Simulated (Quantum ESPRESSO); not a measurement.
**CuO under changes of volume**

One of the cells (12.473 Å³/atom); the others are scaled copies at fixed shape and fractional positions:

```
Cu O
1.0
     3.42205    0.00000    0.00000
     0.00000    3.42205    0.00000
     0.00000    0.00000    4.26046
Cu O
2 2
Direct
  0.00000 0.50000 0.00000
  0.50000 0.00000 0.50000
  0.00000 0.00000 0.25000
  0.00000 0.00000 0.75000
```

Measurements of this composition are mostly on another form, of space group No. 15.

* Program: Quantum ESPRESSO 7.5
* Functional: PBEsol
* Potentials or basis: GBRV 1.5 PBEsol
* Cutoff: 762 eV
* Density cutoff: 6095 eV
* k mesh: 7 × 7 × 5
* Occupations: fermi-dirac, width 0.05 eV
* Spin: no spin polarisation

```tsv
volume (Å³/atom)	energy over the lowest point (meV/atom)	pressure (GPa)
11.725	0.00	-1.1
11.974	3.51	-4.0
12.224	11.19	-6.5
12.473	22.59	-8.8
12.722	?	?
12.972	54.74	-12.4
13.221	74.82	-14.0
```

**Question.** What does the run at 12.722 Å³/atom give?

**Answer.** Energy over the lowest point 37.21 meV/atom; pressure -10.8 GPa.

Worked out: A Birch-Murnaghan fit of order 3 (a polynomial in V^(-2/3)) to the other rows has its minimum at 11.66 Å³/atom, just outside them, with B0 = V·E''(V) = 146 GPa and B' = 4.7 at fixed shape and positions, which overstates the stiffness. It gives 37.18 meV/atom at 12.722 Å³/atom, against the run's 37.21, and -dE/dV = -10.4 GPa, against -10.8.

Energies are extrapolated to zero smearing.

Caveats: the run has no spin polarisation.

Timing: 7 timed runs behind this (PBEsol single point; inputs of 4 atoms) needed 53 to 59 s of wall time each (median 56 s), on one thread of Arm Neoverse V2. Launch command: `OMP_NUM_THREADS=1 pw.x -in pw.in > pw.out`. The hosts were shared with other jobs, which can slow a run.
